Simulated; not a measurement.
**Calculated 33S nuclear quadrupole resonance for KThCuS₃**

Cell: a diffraction structure from the COD (listed for 571 K), its atoms then relaxed with PBE in this cell.

Space group Cmcm (No. 63); a = 4.0763, b = 13.8640, c = 10.5410 Å.

```csv
site,Wyckoff,site symmetry,x,y,z
K,4c,m2m,0.5000,0.2444,0.7500
Th,4a,2/m..,0.0000,0.0000,0.5000
Cu,4c,m2m,0.5000,0.0309,0.2500
S7,4c,m2m,0.5000,0.4347,0.2500
S9,8f,m..,0.5000,0.1262,0.4310
```

One atom of each set is listed; the run and its k-mesh use a cell of 12 atoms with edges of 7.23, 7.23, 10.54 Å.

Level of theory: DFT, r2SCAN, plane waves and PAW, scalar-relativistic, 500 eV cutoff, Γ-centred 7×7×3 k-points, Fermi–Dirac smearing 0.02 eV.

33S: I = 3/2, Q = -69.40 mb (year-2017 value). Static lattice, zero field.

Problem. Predict the zero-field 33S lines of each site.

Solution. For I = 3/2 there is one line, ν = (|C_Q|/2)(1 + η²/3)^½.

| site | atoms | V_zz (10²¹ V/m²) | C_Q (MHz) | η | line frequencies (MHz) |
| --- | --- | --- | --- | --- | --- |
| S7 | 2 | 5.55 | -9.31 | 0.60 | 4.92 |
| S9 | 4 | 5.71 | -9.59 | 0.09 | 4.80 |

At S9 V_zz points along its bond to Cu (within 5°).

Without spin–orbit coupling the gradients at and beside Th can be off by some per cent, at some sites by more.

Hardware: 1 thread of Arm Neoverse V2 (aarch64; 8 cores open to the job, memory cap 3.0 GiB, no GPU), a shared host with a load of 0.4 a core. Wall time 1.9 min, CPU time 1.9 min, peak memory 1.9 GiB.
